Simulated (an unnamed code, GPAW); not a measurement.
# Geometry or basis: what sets the conductance of pentane-1,5-diamine between two Cu chains, part 3 of 4

Wanted: T(E) of pentane-1,5-diamine between two Cu chains at a relaxed geometry in two programs, beside the unrelaxed structure.

GPAW 26.7.0 and the unnamed code; unnamed-code plane waves; relaxation of the junction with the lead ends held (the session's first sound run).

So far. Step 2 (Relaxation): The relaxation lowered the energy of the cell by 1.69 eV.

## 3. Plane waves, PBE (continued)

Level of this step: unnamed-code plane waves; Landauer transmission by layers, zero bias (unnamed code).

ELF in the cb plane at fractional x = 0.491, with atoms of Cu and N and H and C within 0.2 Å of it. It is the smooth field of the valence electrons, not physical close to the nuclei.

Ten even steps from '0' (0.00 × 1e-1) to '9' (9.98 × 1e-1), each cell a mean:
```
00000000000000000000000000000000000000000000
00000000000000000000000000000000000000000000
00000000000000000000000000000000000000000000
00000000000000000000000000000000000000000000
00000000000011000000000000000000110000000000
00000000001111111110000014410003663000144100
11000000111222222111000169850016996100599610
11111111112222332221000499981039999301899940
22222222222222322222100599992039999302899950
11222111222222321221100389971027997201799830
32121232122223212321243367764346776434677634
73122475212223212421587774687578558757864777
52121354112222212212773686786268778626876863
21221122111112112112775663466566446656643566
12222111111001112111599851159995115999610489
22221111110000111101599950179997007999810599
11111111100000000000489830179996006999810389
00000000000000000000146410059984004899500146
00000000000000000000001000026751001576200001
00000000000000000000000000001210000121000000
00000000000000000000000000000000000000000000
00000000000000000000000000000000000000000000
00000000000000000000000000000000000000000000
00000000000000000000000000000000000000000000
```
Columns run along c (16.0 Å, from fractional 0.16 to 0.62 of the cell), rows up along b (10.5 Å). Atoms in or near the plane, at fractional coordinates: Cu at (0.23, 0.50), N at (0.39, 0.46), H at (0.39, 0.36), H at (0.43, 0.62), H at (0.46, 0.35), C at (0.46, 0.46), H at (0.54, 0.35), C at (0.54, 0.46), H at (0.57, 0.62), N at (0.61, 0.46), H at (0.61, 0.36).

The largest of the program's own error estimates on the conductance is 25 %. T at the Fermi level is 8.0e-5; the potential still steps by 54.4 meV from one lead period to the next, more than the program accepts for a lead, so the cell is too short for a firm reference, and the program's own error estimates apply.

## 4. GPAW, dzp

The script solves lead and junction separately, takes H and S in the orbital basis, and joins semi-infinite leads through their self-energies; the dzp basis is the working standard.

This step: GPAW LCAO, PAW setups; Landauer transmission from Green's functions with principal layers (ASE), zero bias (GPAW 26.7.0).

run.py reads:

```python
import json
import numpy as np
from ase import Atoms
from ase.transport.calculators import TransportCalculator
from gpaw import GPAW, FermiDirac
from gpaw.lcao.tools import get_lcao_hamiltonian
from scipy.linalg import eigh

# The junction with lead layers at both ends, along the third cell vector
device = Atoms(
    ['Cu', 'Cu', 'Cu', 'Cu', 'Cu', 'Cu', 'N', 'H', 'H', 'H', 'H', 'C', 'H', 'C', 'H', 'H', 'C', 'H', 'H', 'C', 'H', 'H', 'C', 'H', 'N', 'H', 'H', 'Cu', 'Cu', 'Cu', 'Cu', 'Cu', 'Cu'],
    positions=[
        [6.05447, 5.23314, 1.15000],
        [6.05447, 5.23314, 3.45000],
        [6.05447, 5.23314, 5.75000],
        [6.05447, 5.23314, 8.05000],
        [7.02639, 6.17243, 9.94725],
        [6.36543, 5.45078, 12.00405],
        [5.78066, 4.79862, 13.81046],
        [5.95883, 3.78827, 13.80740],
        [4.75930, 4.89536, 13.81801],
        [7.42926, 5.26807, 15.01984],
        [6.14130, 6.47152, 15.02388],
        [6.33833, 5.39129, 15.05993],
        [5.96515, 3.69472, 16.34813],
        [5.77061, 4.78077, 16.34737],
        [4.67349, 4.89798, 16.34804],
        [7.44228, 5.27830, 17.63418],
        [6.34656, 5.39965, 17.63011],
        [6.15912, 6.48612, 17.62698],
        [5.94903, 3.69966, 18.91412],
        [5.76157, 4.78692, 18.91195],
        [4.66531, 4.91135, 18.90674],
        [7.41822, 5.26246, 20.24522],
        [6.32876, 5.39593, 20.20007],
        [6.14179, 6.47801, 20.23253],
        [5.75984, 4.81192, 21.44885],
        [4.74049, 4.92884, 21.44157],
        [5.91802, 3.79809, 21.44955],
        [6.36500, 5.44781, 23.25334],
        [7.05705, 6.15004, 25.30636],
        [6.05447, 5.23314, 27.19558],
        [6.05447, 5.23314, 29.49558],
        [6.05447, 5.23314, 31.79558],
        [6.05447, 5.23314, 34.09558]],
    cell=[[12.10894, 0.0, 0.0], [0.0, 10.46629, 0.0], [0.0, 0.0, 35.24558]],
    pbc=True)

# One principal layer of the lead: the first 3 atoms of the device
lead = Atoms(
    ['Cu', 'Cu', 'Cu'],
    positions=[
        [6.05447, 5.23314, 1.15000],
        [6.05447, 5.23314, 3.45000],
        [6.05447, 5.23314, 5.75000]],
    cell=[[12.10894, 0.0, 0.0], [0.0, 10.46629, 0.0], [0.0, 0.0, 6.9]],
    pbc=True)

settings = dict(mode='lcao', basis='dzp', xc='PBE', h=0.18,
                occupations=FermiDirac(0.1), maxiter=250,
                mixer=dict(beta=0.1, nmaxold=8, weight=100.0),
                convergence=dict(density=0.0001))
energies = np.arange(-2, 2 + 1e-9, 0.025)
eta = 0.0001
n1, n2 = 1, 1
# k and -k transmit alike, so half of the mesh across the current serves
mesh = [(i, j) for i in range(n1) for j in range(n2) if (i, j) <= (-i % n1, -j % n2)]
weights = np.array([1 if (i, j) == (-i % n1, -j % n2) else 2 for i, j in mesh]) / (n1 * n2)

# [... helper functions left out ...]
fermi_lead = ground_state(lead, (1, 1, 16), 'lead.txt')
fermi_device = ground_state(device, (1, 1, 2), 'device.txt')
# [... loop over the mesh left out, but for ...]
        # Shift the lead onto the potential of the device's first layer
        shift = ((H[:, 0, 0] - H0[:, 0, 0]) / S0[0, 0]).real.mean()
# [...]
kT = 8.617333e-5 * 300
bias = [0.1, 0.2, 0.5, 1.0, 1.5, 2.0]
# [... integrals and printing left out ...]
```

Run with:

```bash
OMP_NUM_THREADS=1 OPENBLAS_NUM_THREADS=1 python run.py
```

Numbers of over 12 decimals in the logs are rounded to 6 here.

Output:

```text
basis functions: device 341, principal layer 45
Fermi level: lead -3.9665 eV, device -2.6166 eV; lead shifted by -0.0514 eV
largest coupling past the next layer 4.59e-05 eV, largest misfit of the first layer 0.107 eV
  E-E_F (eV)   T (one spin)  [channel counts left out]
    -2.000    5.9202e-04
    -1.975    3.7320e-04
    -1.950    2.4613e-04
    -1.925    1.7026e-04
    -1.900    1.2367e-04
    -1.875    9.4335e-05
    -1.850    7.5524e-05
    -1.825    6.3330e-05
    -1.800    5.5414e-05
    -1.775    5.1186e-05
    -1.750    4.9832e-05
    -1.725    1.0441e-04
    -1.700    1.3419e-03
    -1.675    7.4161e-04
    -1.650    3.8538e-04
    -1.625    5.4706e-04
[...]
1.825    3.1201e-02
     1.850    3.2510e-02
     1.875    3.2524e-02
     1.900    3.1214e-02
     1.925    2.8786e-02
     1.950    2.5610e-02
     1.975    2.2099e-02
     2.000    1.8611e-02
conductance at 300 K: 0.00010383 G0 a cell; thermopower 3.7 uV/K
current from the zero-bias T(E) at 0.1 V: 0.0008075 uA
current from the zero-bias T(E) at 0.2 V: 0.0016361 uA
current from the zero-bias T(E) at 0.5 V: 0.0042642 uA
current from the zero-bias T(E) at 1.0 V: 0.0081545 uA
current from the zero-bias T(E) at 1.5 V: 0.012272 uA
current from the zero-bias T(E) at 2.0 V: 0.018713 uA
```

Numbers from this step:

| Item | Value |
| --- | --- |
| conductance | 1.04e-4 G₀ |
| largest coupling past the next principal layer | 4.59e-5 eV |
| largest misfit of the first principal layer | 0.1074 eV |
| shift that aligns the lead | -0.05139 eV |
| basis functions of the junction | 341 |
| basis functions of a principal layer | 45 |
| transmission at the Fermi level (one spin) | 1.03e-4 |

One spin. The transmission, zone mean by energy, zero at the Fermi level:

```
energy (eV)  transmission, zone mean
     -2.000                   5.9e-4
     -1.800                   5.5e-5
     -1.600                   5.3e-4
     -1.400                  0.00327
     -1.350                  0.00466
     -1.200                   4.1e-4
     -1.000                   1.3e-4
     -0.800                   3.5e-5
     -0.600                   4.9e-5
     -0.400                   8.6e-5
     -0.200                   1.4e-4
      0.000                   1.0e-4
      0.200                   1.0e-4
      0.400                   1.2e-4
      0.600                   1.5e-4
      0.800                   2.2e-4
      1.000                   3.7e-4
      1.200                   7.5e-4
      1.400                  0.00201
      1.600                  0.00768
      1.800                   0.0288
      1.875                   0.0325
      2.000                   0.0186
```

Not self-consistent under bias; the bias window is split evenly. The current through one cell, from the zero-bias transmission by bias:

```
bias (V)  current through one cell, from the zero-bias transmission (nA)
   0.100                                                           0.807
   0.200                                                            1.64
   0.500                                                            4.26
   1.000                                                            8.15
   1.500                                                            12.3
   2.000                                                            18.7
```

The transmission of the three most open eigenchannels by energy, zero at the Fermi level:

```
energy (eV)  channel 1  channel 2  channel 3
     -2.000     5.9e-4          0          0
     -1.900     1.2e-4          0          0
     -1.800     5.5e-5          0          0
     -1.700    0.00131     2.7e-5     1.2e-8
     -1.600     4.9e-4     4.0e-5     1.9e-6
     -1.500     8.2e-4     9.9e-7     1.9e-8
     -1.400    0.00327     1.0e-7    7.2e-10
     -1.300    0.00316     1.1e-7     4.9e-9
     -1.200     4.1e-4     7.8e-7     2.0e-8
     -1.100     5.0e-4     4.3e-8     1.9e-9
     -1.000     1.3e-4     3.3e-7     7.4e-9
     -0.900     3.4e-5     1.3e-7     1.0e-8
     -0.800     3.4e-5     3.3e-7     8.8e-9
     -0.700     4.8e-5     1.4e-7     1.4e-8
     -0.600     4.9e-5     2.3e-8    8.6e-10
     -0.500     6.2e-5     2.1e-9    7.8e-11
     -0.400     8.6e-5    5.6e-10    2.3e-11
     -0.300     1.2e-4    2.4e-10    8.9e-11
     -0.200     1.4e-4    2.7e-10    9.8e-12
     -0.100     1.1e-4          0          0
      0.000     1.0e-4          0          0
      0.100     1.0e-4          0          0
      0.200     1.0e-4          0          0
      0.300     1.1e-4          0          0
      0.400     1.2e-4          0          0
      0.500     1.3e-4          0          0
      0.600     1.5e-4          0          0
      0.700     1.8e-4          0          0
      0.800     2.2e-4          0          0
      0.900     2.8e-4          0          0
      1.000     3.7e-4          0          0
      1.100     5.1e-4          0          0
      1.200     7.5e-4          0          0
      1.300    0.00118          0          0
      1.400    0.00201          0          0
      1.500    0.00376          0          0
      1.600    0.00768          0          0
      1.700     0.0162          0          0
      1.800     0.0288          0          0
      1.900     0.0312          0          0
      2.000     0.0186          0          0
```

Couplings past the next layer reach 4.6e-5 eV, small enough to drop; the matrix elements of the cell's first layer differ from the bulk lead's by up to 0.11 eV. That layer keeps its own values in the calculation, and only beyond it is the lead taken as perfect. The Fermi levels of lead and junction count from different zeros of potential, one for each periodic cell; with both set to zero, the small remaining shift is what aligns them. By hand: G = 1.04e-4 × 77.48 μS = 0.00804 μS, a resistance of 1.2e5 kΩ; at 0.1 V a linear junction would pass 8.0e-4 μA, and the integral over the bias window gives 8.1e-4 μA.

## 5. GPAW, szp: basis = "szp(dzp)"

One radial function a shell plus polarisation makes the matrices smaller; the question is what that costs.

run.py: that of step 4 with these lines changed.

```diff
@@ -58,3 +58,3 @@
 
-settings = dict(mode='lcao', basis='dzp', xc='PBE', h=0.18,
+settings = dict(mode='lcao', basis='szp(dzp)', xc='PBE', h=0.18,
                 occupations=FermiDirac(0.1), maxiter=250,
```

Output:

```text
basis functions: device 227, principal layer 27
Fermi level: lead -4.0116 eV, device -2.5894 eV; lead shifted by -0.0526 eV
largest coupling past the next layer 4.61e-05 eV, largest misfit of the first layer 0.105 eV
  E-E_F (eV)   T (one spin)  [channel counts left out]
    -2.000    3.0227e-06
    -1.975    1.1097e-03
    -1.950    2.0930e-03
[...]
1.975    1.6568e-01
     2.000    1.6891e-01
conductance at 300 K: 0.00017844 G0 a cell; thermopower -2.21 uV/K
current from the zero-bias T(E) at 0.1 V: 0.0013905 uA
current from the zero-bias T(E) at 0.2 V: 0.0028334 uA
current from the zero-bias T(E) at 0.5 V: 0.0072809 uA
current from the zero-bias T(E) at 1.0 V: 0.01479 uA
current from the zero-bias T(E) at 1.5 V: 0.025498 uA
current from the zero-bias T(E) at 2.0 V: 0.049637 uA
```

This step gave:

- conductance: 1.78e-4 G₀
- largest coupling past the next principal layer: 4.61e-5 eV
- largest misfit of the first principal layer: 0.1050 eV
- shift that aligns the lead: -0.05259 eV
- basis functions of the junction: 227
- basis functions of a principal layer: 27
- transmission at the Fermi level (one spin): 1.76e-4

The conductance, 1.8e-4 G₀, lies 72 % above that of the dzp run.

## 6. GPAW, sz: basis = "sz(dzp)"

One function for each valence shell of the setup, as for a first survey of a large system.

run.py: that of step 5 with these lines changed.

```diff
@@ -58,3 +58,3 @@
 
-settings = dict(mode='lcao', basis='szp(dzp)', xc='PBE', h=0.18,
+settings = dict(mode='lcao', basis='sz(dzp)', xc='PBE', h=0.18,
                 occupations=FermiDirac(0.1), maxiter=250,
```

Output:

```text
basis functions: device 114, principal layer 18
Fermi level: lead -3.8156 eV, device -2.3335 eV; lead shifted by -0.0545 eV
largest coupling past the next layer 4.64e-05 eV, largest misfit of the first layer 0.075 eV
  E-E_F (eV)   T (one spin)  [channel counts left out]
    -2.000    3.7161e-04
    -1.975    1.9818e-04
    -1.950    1.0819e-04
[...]
1.975    1.4655e-01
     2.000    1.4705e-01
conductance at 300 K: 0.00023191 G0 a cell; thermopower 1.939 uV/K
current from the zero-bias T(E) at 0.1 V: 0.0018139 uA
current from the zero-bias T(E) at 0.2 V: 0.0037413 uA
current from the zero-bias T(E) at 0.5 V: 0.0095924 uA
current from the zero-bias T(E) at 1.0 V: 0.019048 uA
current from the zero-bias T(E) at 1.5 V: 0.033121 uA
current from the zero-bias T(E) at 2.0 V: 0.062446 uA
```

This step gave:

| Item | Value |
| --- | --- |
| conductance | 2.32e-4 G₀ |
| largest coupling past the next principal layer | 4.64e-5 eV |
| largest misfit of the first principal layer | 0.07527 eV |
| shift that aligns the lead | -0.05454 eV |
| basis functions of the junction | 114 |
| basis functions of a principal layer | 18 |
| transmission at the Fermi level (one spin) | 2.27e-4 |

One spin. Transmission, zone mean against energy, zero at the Fermi level:

```
energy (eV)  transmission, zone mean
     -2.000                   3.7e-4
     -1.900                   4.2e-5
     -1.800                   2.1e-4
     -1.700                   8.8e-4
     -1.600                   2.1e-4
     -1.500                   3.7e-4
     -1.400                  0.00372
     -1.300                  0.00379
     -1.200                  0.00121
     -1.100                   1.8e-4
     -1.000                   3.5e-5
     -0.900                   1.6e-5
     -0.800                   1.5e-5
     -0.700                   2.1e-5
     -0.600                   3.3e-5
     -0.500                   5.1e-5
     -0.400                   9.0e-5
     -0.300                   1.9e-4
     -0.200                   1.6e-4
     -0.100                   2.6e-4
      0.000                   2.3e-4
      0.100                   2.4e-4
      0.200                   2.8e-4
      0.300                   3.3e-4
      0.400                   3.9e-4
      0.500                   4.9e-4
      0.600                   6.3e-4
      0.700                   8.2e-4
      0.800                  0.00111
      0.900                  0.00154
      1.000                  0.00220
      1.100                  0.00326
      1.200                  0.00500
      1.300                  0.00797
      1.400                   0.0132
      1.500                   0.0224
      1.600                   0.0387
      1.700                   0.0652
      1.800                    0.101
      1.900                    0.135
      2.000                    0.147
```

The conductance, 2.3e-4 G₀, lies 123 % above that of the dzp run.

## 7. revPBE in the dzp basis: xc = "revPBE"

Back in the dzp basis, the functional changes from PBE to revPBE, to set the spread between functionals beside that between bases.

run.py: that of step 6 with these lines changed.

```diff
@@ -58,3 +58,3 @@
 
-settings = dict(mode='lcao', basis='sz(dzp)', xc='PBE', h=0.18,
+settings = dict(mode='lcao', basis='dzp', xc='revPBE', h=0.18,
                 occupations=FermiDirac(0.1), maxiter=250,
```

Output:

```text
basis functions: device 341, principal layer 45
Fermi level: lead -3.8301 eV, device -2.4785 eV; lead shifted by -0.0539 eV
largest coupling past the next layer 4.95e-05 eV, largest misfit of the first layer 0.111 eV
  E-E_F (eV)   T (one spin)  [channel counts left out]
    -2.000    4.5779e-04
    -1.975    2.9264e-04
    -1.950    1.9605e-04
[...]
1.975    2.4288e-02
     2.000    2.0607e-02
conductance at 300 K: 0.00010192 G0 a cell; thermopower 3.637 uV/K
current from the zero-bias T(E) at 0.1 V: 0.00079251 uA
current from the zero-bias T(E) at 0.2 V: 0.0016043 uA
current from the zero-bias T(E) at 0.5 V: 0.0042042 uA
current from the zero-bias T(E) at 1.0 V: 0.0081372 uA
current from the zero-bias T(E) at 1.5 V: 0.012167 uA
current from the zero-bias T(E) at 2.0 V: 0.018286 uA
```

Numbers from this step:

| Quantity | Value |
| --- | --- |
| conductance | 1.02e-4 G₀ |
| largest coupling past the next principal layer | 4.95e-5 eV |
| largest misfit of the first principal layer | 0.1112 eV |
| shift that aligns the lead | -0.05393 eV |
| basis functions of the junction | 341 |
| basis functions of a principal layer | 45 |
| transmission at the Fermi level (one spin) | 1.01e-4 |

One spin. Transmission, zone mean against energy, zero at the Fermi level:

energy (eV), log10 transmission, zone mean and a bar from the least value:
```
   -2.000       -3.3 ##########
   -1.800       -4.3 
   -1.600       -3.4 ##########
   -1.400       -2.4 ####################
   -1.350       -2.3 #####################
   -1.200       -3.6 ########
   -1.000       -4.0 ###
   -0.800       -4.3 
   -0.600       -4.3 
   -0.400       -4.1 ###
   -0.200       -3.8 #####
    0.000       -4.0 ###
    0.200       -4.0 ####
    0.400       -3.9 ####
    0.600       -3.8 #####
    0.800       -3.7 #######
    1.000       -3.5 #########
    1.200       -3.1 ############
    1.400       -2.7 #################
    1.600       -2.1 #######################
    1.800       -1.5 #############################
    1.875       -1.5 ##############################
    2.000       -1.7 ############################
```

The conductance, 1.0e-4 G₀, lies 1.8 % below that of the dzp run.

(Continued in part 4 of 4.)

[Logs are printed without paths, hosts, clocks, repeated set-up lines and the standing remarks that a program may print on its own settings, such as how far it seeks lower states.]

[Hosts, paths, dates, database ids (printed as entryN), source tags and the programs' standing remarks are cut or masked in the printed files.]
